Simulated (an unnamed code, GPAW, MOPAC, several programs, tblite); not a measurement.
**Many methods on one cell: ZrSi2N4 (MoSi2N4-type monolayer)**

ZrSi2N4 as a MoSi2N4-type monolayer, relaxed with r2SCAN in the unnamed code, was computed with several methods. In-plane lattice: a = 3.041 Å, b = 3.041 Å, γ = 120.0°; thickness between the outer nuclei 6.88 Å. Around Zr lie 6 N at 2.15 Å; around N lie 1 Si at 1.74 Å and 3 Zr at 2.15 Å; around Si lie 4 N at 1.74–1.82 Å; around N lie 3 Si at 1.82 Å. Note: simulated data, non-magnetic, for a generated structure that need not be the stable one.

```
CELL_PARAMETERS angstrom
3.04085 0.00000 0.00000
-1.52043 2.63346 0.00000
0.00000 0.00000 37.85658
ATOMIC_POSITIONS crystal
Zr 0.00000 0.00000 0.34340
N 0.33333 0.66667 0.37611
N 0.66667 0.33333 0.31069
Si 0.33333 0.66667 0.42206
Si 0.66667 0.33333 0.26474
N 0.66667 0.33333 0.43432
N 0.33333 0.66667 0.25248
```
The sheet repeats along a and b alone.

Gaps and times are for a single point on this cell. Times are rough, from shared hosts (Arm Neoverse V1), and each method has its own mesh and cell size. PM7 (MOPAC), GFN1-xTB (tblite), GFN2-xTB (tblite) treat a cluster of cells at its zone centre, which samples few k points: where these miss a band edge, the gap comes out too large for that reason alone. Gaps from k meshes are read at a limited set of points (mesh, symmetry points, PBE's band edges), so each method's own least gap may be somewhat smaller. xTB and the PM methods were fitted mostly to molecules, and can miss a solid's gap by electronvolts. GLLB-SC's gap includes the derivative discontinuity. d marks a direct gap, i an indirect one (no mark: not told apart).

```csv
method,kind,gap (eV),atoms computed,processor time
"light PBE (260 eV, its own mesh)",light plane-wave,0.86 i,7,4.3 s
GFN1-xTB (tblite),tight binding,0.99,112,-
GFN2-xTB (tblite),tight binding,2.20,112,-
PBE,semilocal,0.99 i,7,17 s
r2SCAN,semilocal,1.37 i,7,41 s
PM7 (MOPAC),semi-empirical,6.20,112,-
GLLB-SC (GPAW),model potential,2.29,7,-
```

Against r2SCAN (1.37 eV) the nearest gap at the points sampled is that of PBE (-0.38 eV) and the farthest that of PM7 (MOPAC) (+4.83 eV). r2SCAN is only a yardstick of convenience: semilocal gaps usually lie below measured ones, which GLLB-SC and hybrids aim to mend.

Runs without a result: PM6 (MOPAC) (single point, out of time).

The runs are scalar-relativistic, without spin-orbit coupling.
